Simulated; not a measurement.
**From formation energies to a reaction energy: Mg5CdO6**

All numbers below come from DFT PBE, scalar-relativistic, plane waves, PAW. Settings: cutoff 420 eV, Γ-centred meshes spaced at most about 0.3 Å⁻¹, and about 0.25 Å⁻¹ or finer for metals (2π included), Gaussian smearing. No spin polarisation.

Formation energies are uncorrected and refer to the elements' standard structures at the same level (O₂ as a molecule).

Temperature and zero-point effects are left out.

A trial structure of Mg5CdO6 (reached from: Mg and Cd ordered on rock salt sites; relaxed: space group P4/mmm (No. 123), a = 3.097 Å, c = 13.121 Å) has a formation energy of -2.339 eV/atom. At its composition the lowest mixture among the elements and 14 reference phases computed alike (others may be missing) consists of these:

```csv
phase,source,ΔE_f (eV/atom)
CdO (Fm-3m),textbook type,-1.010
MgO (Fm-3m),Materials Project,-2.685
```

Question: Write the balanced decomposition and find its energy per atom, per formula unit and per mole of formula units.

Answer: Balancing Mg, Cd and O gives Mg5CdO6 → CdO + 5 MgO. The left side holds 12 atoms, and the products take 2/12 (CdO) and 10/12 (MgO) of them. The mixture therefore lies at 2/12 × (-1.010) + 10/12 × (-2.685) = -2.406 eV/atom. The reaction energy is -2.406 − (-2.339) = -0.067 eV/atom. Times 12 atoms that is -0.804 eV per Mg5CdO6, and times 96.485 it is -78 kJ per mole of Mg5CdO6. Decomposition is downhill, so the trial structure is unstable against this mixture.
